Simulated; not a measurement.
An input:

```yaml
crystal:
  lattice:
    - [0.0, 2.9511657524, 2.9511657524]
    - [2.9511657524, 0.0, 2.9511657524]
    - [2.9511657524, 2.9511657524, 0.0]
  atoms:
    - { symbol: Ti, position: [0.125, 0.125, 0.125] }
    - { symbol: Ti, position: [0.875, 0.875, 0.875] }
hamiltonian:
  xc: blyp
  pseudopotentials:
    kind: paw
    paw:
      Ti: "pseudopotentials/Ti.paw"
basis:
  ecutwfc: 420
  fft_grid_basis: typed
kpoints:
  mp_grid: { grid: [11, 11, 11], shift: [0, 0, 0] }
magnetization:
  spin_polarized: false
scf:
  occupations: { method: fermi_dirac, width: 0.1 }
  lower_state_search: "off"
output:
  stress: true
```

and its output:

```
Engine: dft, aarch64-unknown-linux-gnu
Pseudopotentials: kind: paw
Pseudopotential: Ti, paw, valence charge 12, recommended cutoff 420 eV (normal) 
Functional definition: BLYP
  parameter beta = 0.0042
  parameter a = 0.04918
  parameter b = 0.132
  parameter c = 0.2533
  parameter d = 0.349
  exchange = b88_x(beta = beta)
  correlation = lyp_c(a = a, b = b, c = c, d = d)
Crystal: 2 atoms, lattice volume = 51.406 Å³
Basis set: ecut = 420 eV, 965 PW (Γ), exchange–correlation on 60×60×60 points (8 copies of the dense FFT grid, shifted against one another)
Bands: 16, of which v1, the nominal top of the filled ones, is band 12 counted from 1 (11 counted from 0)
Symmetry: 48 space group operations
Space group: Fd-3m (ITA 227), of the structure as read, at distance tolerance 3.7e-5 Å
k-points: 56 of 1331
Non-local potential: Ti, projectors of the file, l = 0: 3, l = 1: 2, l = 2: 3, l = 3: 1
PAW form: soft (Blöchl's): semilocal exchange-correlation on the pseudo side does not see the compensation charge
PAW frozen core: Ti, regenerated for the run's functional, and the local potential with it (the file was generated under x = pbe(κ = 0.804, μ = 0.2195149727645171), c = pbe(β = 0.06672455060314922))
PAW one-centre angular grid: Ti, 590 points (default); XC on 64 Gauss nodes
Initial density: superposition of atomic densities (neutral atoms: chi_scale 0, normalization atom), corrected by the library's trained network
Initial wavefunctions: pseudopotential atomic-orbital guess
Functional: x = b88, c = lyp
SCF iter   1: F=—  HF=-5007.878339 eV  |F-HF|=—  |Δ(HF+E_count)|=         —  Δρ=1.27e-2  dr2=1.32e-1  ethr=1.77e-3  ⟨swp⟩=4.1  Hψ=3743  notcnv=0
SCF iter   2: F=—  HF=-5007.858978 eV  |F-HF|=—  |Δ(HF+E_count)|=   1.94e-2  Δρ=6.11e-3  dr2=3.55e-2  ethr=5.51e-4  ⟨swp⟩=2.0  Hψ=1410  notcnv=0
SCF iter   3: F=—  HF=-5007.854900 eV  |F-HF|=—  |Δ(HF+E_count)|=   4.08e-3  Δρ=1.81e-3  dr2=2.53e-3  ethr=1.48e-4  ⟨swp⟩=2.0  Hψ=1120  notcnv=0
SCF iter   4: F=—  HF=-5007.855448 eV  |F-HF|=—  |Δ(HF+E_count)|=   5.48e-4  Δρ=5.75e-4  dr2=1.40e-4  ethr=1.05e-5  ⟨swp⟩=2.0  Hψ=1135  notcnv=0
SCF iter   5: F=—  HF=-5007.855583 eV  |F-HF|=—  |Δ(HF+E_count)|=   1.35e-4  Δρ=1.15e-4  dr2=7.79e-6  ethr=5.84e-7  ⟨swp⟩=2.0  Hψ=1168  notcnv=0
SCF iter   6: F=—  HF=-5007.855601 eV  |F-HF|=—  |Δ(HF+E_count)|=   1.79e-5  Δρ=2.59e-5  dr2=2.54e-7  ethr=3.25e-8  ⟨swp⟩=2.0  Hψ=1171  notcnv=0
SCF iter   7: F=-5007.855602 eV  HF=-5007.855602 eV  |F-HF|=3.34e-8  |Δ(HF+E_count)|=   1.08e-6  Δρ=4.44e-6  dr2=6.47e-9  ethr=4.17e-10  ⟨swp⟩=4.1  Hψ=2888  notcnv=0
SCF 1 converged in 7 iterations: F = -5007.855602 eV  dr2 = 6.47e-9
SCF converged after 7 iterations
Free energy (F): -5007.855602 eV
Harris-Foulkes:  -5007.855602 eV  (|F-HF|=3.34e-8)
Internal energy: -5007.606171 eV  (E = F + TS)
E sigma→0 (E₀):  -5007.730887 eV
Entropy (-TS):   -0.249431 eV (-124.715 meV/atom)
Fermi energy:    8.298252 eV
--- Per-component energies (eV) ---
  E_band       = -427.521023
  E_kinetic    = 546.650469
  E_local      = -2347.583053  (includes V_loc(G=0)·N_el)
  E_nonlocal   = 24.359199
  E_hartree    = 965.399753
  E_xc         = -188.250716
  E_vxc        = -234.948062  (∫ρ·V_xc dr)
  E_paw        = -2115.779122  (= ΣΔE_a)
  E_vpaw       = -346.800428  (= ΣTr[D̂ρ^β])
  E_aug_tail   = 0.000243  (compensation charges beyond the density's cutoff)
  E_ewald      = -1892.436813
  E_core_change = 0.033868  (= ΣΔE_core)
  E_smearing   = -0.249431  (= −TS)
  E_closure    = -0.000000  (closes the sum)
  Σ components = -5007.855602   (vs F -5007.855602, Δ=0.00e0)
--- Stress (GPa, compression-positive) ---
       -0.869361      -0.000000      -0.000000
       -0.000000      -0.869361       0.000000
       -0.000000       0.000000      -0.869361
  P = ⅓ Tr σ = -0.8694 GPa (-8.694 kbar)
```

Timing: the BLYP equation of state behind this (2 atoms in its input) took 1.4 s (wall time) on 2 threads (processor not recorded). The program was a development build.
